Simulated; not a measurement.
## PaC₂ in the CaC2-type structure

Method: PBEsol, scalar-relativistic; collinear spin; PAW, 420 eV, 12×12×12 k-mesh, Gaussian smearing of 0.05 eV. The datasets are the program's generated set soft_2.

```
Pa C
1.0
    -1.78612    1.78612    3.03968
     1.78612   -1.78612    3.03968
     1.78612    1.78612   -3.03968
Pa C
1 2
Direct
  0.00000 0.00000 0.00000
  0.38786 0.38786 0.00000
  0.61214 0.61214 0.00000
```

The structure was built from a prototype; whether the compound forms in it isn't claimed.

Magnetic state: non-magnetic, site spin moments none.

Q: Which orbitals carry the states at the Fermi level, and how many states are there?

A: Within 0.1 eV of it: Pa 5f 58 %, C 2p 26 %, Pa 6d 16 % (shares among the projected shells). The density of states at the Fermi level is about 2.5 states/eV per cell, averaged over 0.3 eV.

Density of states (tetrahedra, averaged over 0.4 eV; states/eV per cell of 3 atoms; energy in eV from the Fermi level; projections on Löwdin-orthogonalised atomic orbitals, summed over sites):

| E | total | Pa 5f up | Pa 5f down | C 2p | Pa 6d up | Pa 6d down |
| --- | --- | --- | --- | --- | --- | --- |
| -6.45 | 0.7 | 0.0 | 0.0 | 0.2 | 0.1 | 0.1 |
| -6.05 | 0.7 | 0.0 | 0.0 | 0.2 | 0.1 | 0.1 |
| -5.65 | 1.1 | 0.0 | 0.0 | 0.4 | 0.1 | 0.1 |
| -5.25 | 2.0 | 0.0 | 0.0 | 1.1 | 0.2 | 0.2 |
| -4.85 | 1.7 | 0.0 | 0.0 | 1.0 | 0.2 | 0.2 |
| -4.45 | 1.5 | 0.0 | 0.0 | 1.0 | 0.2 | 0.2 |
| -4.05 | 1.7 | 0.1 | 0.1 | 1.1 | 0.2 | 0.2 |
| -3.65 | 2.8 | 0.1 | 0.1 | 1.7 | 0.3 | 0.3 |
| -3.25 | 1.8 | 0.1 | 0.1 | 1.1 | 0.2 | 0.2 |
| -2.85 | 1.2 | 0.1 | 0.1 | 0.7 | 0.1 | 0.1 |
| -2.45 | 1.3 | 0.1 | 0.1 | 0.7 | 0.1 | 0.1 |
| -2.05 | 2.0 | 0.2 | 0.2 | 1.0 | 0.1 | 0.1 |
| -1.65 | 0.8 | 0.1 | 0.1 | 0.3 | 0.1 | 0.1 |
| -1.25 | 1.0 | 0.2 | 0.2 | 0.3 | 0.2 | 0.2 |
| -0.85 | 1.3 | 0.2 | 0.2 | 0.4 | 0.2 | 0.2 |
| -0.45 | 1.6 | 0.4 | 0.4 | 0.5 | 0.2 | 0.2 |
| -0.05 | 2.4 | 0.7 | 0.7 | 0.6 | 0.2 | 0.2 |
| 0.35 | 2.1 | 0.7 | 0.7 | 0.3 | 0.2 | 0.2 |
| 0.75 | 3.1 | 1.3 | 1.3 | 0.2 | 0.1 | 0.1 |
| 1.15 | 2.7 | 1.3 | 1.3 | 0.1 | 0.0 | 0.0 |
| 1.55 | 6.5 | 3.1 | 3.1 | 0.1 | 0.1 | 0.1 |
| 1.95 | 7.9 | 3.8 | 3.8 | 0.1 | 0.1 | 0.1 |
| 2.35 | 3.7 | 1.6 | 1.6 | 0.3 | 0.1 | 0.1 |
| 2.75 | 2.5 | 0.9 | 0.9 | 0.3 | 0.2 | 0.2 |
| 3.15 | 2.6 | 0.8 | 0.8 | 0.4 | 0.2 | 0.2 |
| 3.55 | 2.3 | 0.5 | 0.5 | 0.5 | 0.3 | 0.3 |
| 3.95 | 2.3 | 0.4 | 0.4 | 0.7 | 0.3 | 0.3 |

The calculation's cell holds 21 valence electrons, an odd number. Without magnetic order each band takes two, so one stays part-filled and the crystal must be a metal. (Only strong correlation, outside this picture, could make a Mott insulator of it.)

Spin–orbit coupling, which matters for such heavy elements, is left out. The run wasn't fully tested for a lower electronic state. The starting moments died out; a magnetic state reached from other starts isn't excluded.

A run of the calculation behind this (3 atoms in its input, 2 SCF iterations) took 17 s on 4 threads (processor not recorded). Launch command: `dft run input.yaml --threads 4 --pin off --max-ram 4096MiB --backend cpu --events-out ev --progress --plain --runs-dir out`. The program was a development build.
